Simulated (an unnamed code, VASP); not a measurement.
**Two plane-wave programs on Ni**

```
Ni
1.0
     0.00000    1.77409    1.77409
     1.77409    0.00000    1.77409
     1.77409    1.77409    0.00000
Ni
1
Cartesian
  0.0000 0.0000 0.0000
```

Alike in both runs: task single point; functional RPBE; k mesh 25 × 25 × 25; occupations fermi-dirac, width 0.1 eV; no spin polarisation.

|  | VASP | unnamed code |
| --- | --- | --- |
| version | VASP 6.6.1 | unnamed code |
| potentials or method | VASP PAW PBE potentials, release 64 (Ni) | plane waves (420 eV) with PAW, scalar-relativistic |
| plane-wave cutoff (eV) | 520 | 420 |
| valence electrons in the cell | 10 | 18 |

|  | VASP | unnamed code | unnamed code less VASP |
| --- | --- | --- | --- |
| pressure (GPa) | 0.3 | 0.0 | -0.26 |

The two sets of potentials don't hold the same shells in valence.

Caveats: the PAW data sets were made with another functional, which shifts forces and pressure a little (VASP); the run has no spin polarisation. Spin polarisation is off, so any magnetic state and its effect on volume and gap are missing.
